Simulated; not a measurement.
All numbers below come from DFT PBE, scalar-relativistic, plane waves, PAW. All cells share a 420 eV cutoff and Γ-centred k meshes spaced at most about 0.3 Å⁻¹ (about 0.25 or finer for metals, 2π included). No spin polarisation in the final relaxations.

Temperature and zero-point effects are left out. All come from trial cells, and lower structures may exist.

Question: Which of these relaxed structures of La2OF2 is the lowest in energy?
1.

```
CELL_PARAMETERS angstrom
3.76893 0.00000 0.00000
-1.88446 3.26399 0.00000
0.00000 0.00000 6.91926
ATOMIC_POSITIONS crystal
La 0.66667 0.33333 0.69984
La 0.33333 0.66667 0.30016
O 0.00000 0.00000 0.50000
F 0.66667 0.33333 0.11441
F 0.33333 0.66667 0.88559
```

2.

```
CELL_PARAMETERS angstrom
4.12105 0.00000 0.00000
-2.06053 3.56894 0.00000
0.00000 0.00000 6.65946
ATOMIC_POSITIONS crystal
La 0.66667 0.33333 0.21285
La 0.33333 0.66667 0.78715
O 0.00000 0.00000 0.00000
F 0.66667 0.33333 0.79391
F 0.33333 0.66667 0.20609
```

3.

```
CELL_PARAMETERS angstrom
-1.75401 1.75401 6.71968
1.75401 -1.75401 6.71968
1.75401 1.75401 -6.71968
ATOMIC_POSITIONS crystal
La 0.61644 0.61644 0.00000
La 0.38356 0.38356 0.00000
O 0.00000 0.00000 0.00000
F 0.25000 0.75000 0.50000
F 0.75000 0.25000 0.50000
```

4.

```
CELL_PARAMETERS angstrom
3.64753 0.00000 0.00000
-1.82377 3.15886 0.00000
0.00000 0.00000 17.11981
ATOMIC_POSITIONS crystal
La 0.00000 0.00000 0.65895
La 0.00000 0.00000 0.34105
La 0.00000 0.00000 0.15895
La 0.00000 0.00000 0.84105
O 0.66667 0.33333 0.75000
O 0.33333 0.66667 0.25000
F 0.66667 0.33333 0.08146
F 0.33333 0.66667 0.91854
F 0.33333 0.66667 0.58146
F 0.66667 0.33333 0.41854
```

Answer: 1. It has space group P-3m1 (No. 164); the next, 2, with space group P-3m1 (No. 164), lies 185 meV/atom higher. Counting F or O atoms around La (for each partner element, those within 1.25 times its shortest distance or 1.15 times the sum of covalent radii, where it is the nearest in units of that sum or under 1.3; a plus sign parts groups by distance over the sum of covalent radii), the lowest has La 6+1 and the next has La 7.

Cells relaxed within their symmetry can be saddle points. Some structure types and database cells were kept out of the candidates from the start, so a known form may be missing.

Time and hardware: 4 of the runs behind this (PBE cell relaxation; inputs of 5 to 10 atoms) needed 3.4 to 19 min of wall time each, on one thread of Intel Xeon at 2.5 GHz (Skylake/Cascade Lake). Launch command: `dft run input.yaml --threads 1 --pin off --max-ram 2560MiB --backend cpu --events-out ev --progress --plain --runs-dir out`. The hosts were shared with other jobs. The program was a development build.
